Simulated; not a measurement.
Method: DFT PBE, scalar-relativistic, plane waves, PAW. All cells share a 420 eV cutoff and Γ-centred k meshes spaced at most about 0.3 Å⁻¹ (about 0.25 or finer for metals, 2π included). No spin polarisation.

Each guess is relaxed in cell and atoms at zero pressure, on a coarse mesh first where it starts far from rest and then on a converged one. The steps can't lower the symmetry of the start, but it can rise. Energies are static (0 K, no zero-point motion).

Two unrelaxed guesses for InGaN2:

A.

```
CELL_PARAMETERS angstrom
3.51898 0.00000 0.00000
0.00000 3.51898 0.00000
0.00000 0.00000 5.32890
ATOMIC_POSITIONS crystal
In 0.00000 0.00000 0.50000
Ga 0.50000 0.50000 0.50000
N 0.00000 0.00000 0.12081
N 0.00000 0.00000 0.87919
```

B.

```
CELL_PARAMETERS angstrom
0.00000 3.35276 3.48934
3.23719 0.00000 3.48934
3.23719 3.35276 0.00000
ATOMIC_POSITIONS crystal
In 0.00000 0.00000 0.00000
Ga 0.50000 0.50000 0.50000
N 0.71692 0.28308 0.28308
N 0.28308 0.71692 0.71692
```

Problem. Do they relax into the same structure? If not, which is lower?

Solution. No. A ends lower, by 0.95 eV/atom. A: P4/mmm at 16.5 Å³/atom → P4/mmm at 40.7 Å³/atom; B: Fmmm at 18.9 Å³/atom → I4/mmm at 42.8 Å³/atom. Counting N atoms around Ga and In (those within 1.25 times the shortest such distance or 1.15 times the sum of covalent radii, 1.27 where that leaves under three; a plus sign parts nearer from farther groups; the shortest distance is added where it exceeds 1.18 times the sum of covalent radii), the end of A has In 2+2 from 4.5 Å, Ga 8+8 from 5.4 Å and the end of B has In 2, Ga 2. The end of A holds N–N pairs as short as in free N₂ molecules (shortest 1.10 Å); in the end of B the shortest N–N distance is 3.39 Å. End of A. Conventional cell: a = 4.000 Å, c = 10.186 Å. Around In lie 4 Ga at 2.83 Å; around Ga lie 4 In at 2.83 Å; around N lies 1 N at 1.10 Å. End of B. Conventional cell: a = 6.916 Å, c = 7.163 Å. In has 2 N at 1.88 Å; Ga is surrounded by 2 N at 1.70 Å; N is surrounded by 1 Ga at 1.70 Å and 1 In at 1.88 Å.

Cells without such a test can be saddle points. Shaken at random and relaxed again, the end of B falls into a cell with the chalcopyrite type, space group I-42d (No. 122), 1.33 eV/atom lower and the lowest form computed, so it is a saddle point or a shallow minimum. Even the lowest of the cells shown lies +0.25 eV/atom against the elements. No dispersion correction is applied, so the spacing and binding between layers, chains or molecules are poorly described (I4/mmm, P4/mmm), and this can change margins and order among such cells. Some structure types and database cells were kept out of the candidates from the start, so a known form may be missing.
